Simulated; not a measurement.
Computed with DFT PBE, scalar-relativistic, plane waves, PAW. Cutoff 420 eV, Γ-centred meshes of about 0.25 Å⁻¹ or finer for metals and 0.3 Å⁻¹ for insulators (2π included), Gaussian smearing. No spin polarisation.

All energies are static (0 K, no zero-point motion).

Compare these two cells of AlC, each relaxed at this level.

1.

```cif
data_structure
_symmetry_space_group_name_H-M 'P-3m1'
_symmetry_Int_Tables_number 164
_cell_length_a 2.5640
_cell_length_b 2.5640
_cell_length_c 10.8707
_cell_angle_alpha 90.000
_cell_angle_beta 90.000
_cell_angle_gamma 120.000
_cell_volume 61.89
loop_
_atom_site_label
_atom_site_type_symbol
_atom_site_symmetry_multiplicity
_atom_site_Wyckoff_symbol
_atom_site_fract_x
_atom_site_fract_y
_atom_site_fract_z
_atom_site_occupancy
Al1 Al 2 d 0.33333 0.66667 0.38576 1
C1 C 2 d 0.33333 0.66667 0.00000 1
```

2.

```cif
data_structure
_symmetry_space_group_name_H-M 'P6_3/mmc'
_symmetry_Int_Tables_number 194
_cell_length_a 3.0865
_cell_length_b 3.0865
_cell_length_c 11.8981
_cell_angle_alpha 90.000
_cell_angle_beta 90.000
_cell_angle_gamma 120.000
_cell_volume 98.16
loop_
_atom_site_label
_atom_site_type_symbol
_atom_site_symmetry_multiplicity
_atom_site_Wyckoff_symbol
_atom_site_fract_x
_atom_site_fract_y
_atom_site_fract_z
_atom_site_occupancy
Al1 Al 4 f 0.66667 0.33333 0.39794 1
C1 C 4 f 0.33333 0.66667 0.30605 1
```

Question: Which is lower in energy, and by how much?

Answer: Cell 1 is lower, by 134 meV/atom. Cell 1 has space group P-3m1 (No. 164), 15.5 Å³/atom and no gap on its mesh; cell 2 has space group P6_3/mmc (No. 194), 12.3 Å³/atom and no gap. Counting C atoms around Al (those within 1.25 times the shortest such distance or 1.15 times the sum of covalent radii, 1.27 where that leaves under three; a plus sign parts nearer from farther groups; the shortest distance is added where it exceeds 1.18 times the sum of covalent radii), cell 1 has Al 4+9 from 4.2 Å and cell 2 has Al 3. Cell 1 holds C–C nets (shortest 1.48 Å); cell 2 holds C–C pairs (shortest 1.33 Å). Even the lower one lies +0.28 eV/atom against the reference forms of the elements (uncorrected), so neither is stable at this level. Both come from trial cells of a structure search, whose lowest cell (P1, 16.8 Å³/atom) lies 86 meV/atom below the lower of the two.

Weakly bound directions are ill-defined at this level, which has no dispersion term (P-3m1), and this can change margins and order among such cells. Trial moments fell under 0.15 μB along the way in P-3m1 and P6_3/mmc; another start might hold them. Cell 1 has imaginary phonons (to 60i cm⁻¹), so it is a saddle point at this level. A kick in its own cell came back all the same. Other cells relaxed within their symmetry can be saddle points. Some structure types and database cells were kept out of the candidates from the start, so a known form may be missing.

Wall-clock times, where recorded: PBE single point (4 runs, 4 to 8 atoms), 4.3 to 8.9 s each on one thread; PBE cell relaxation (3 runs, 4 to 12 atoms), 14 s to 4.3 min each on 1 to 4 threads; PBE phonon run, 2.3 min on 3 threads. They ran on Arm Neoverse V1. Launch command of the longest: `dft run input.yaml --threads 4 --pin off --max-ram 10240MiB --backend cpu --events-out ev --progress --plain --runs-dir out`. The times give a sense of scale, and aren't a controlled comparison. The hosts were shared with other jobs. The program was a development build.
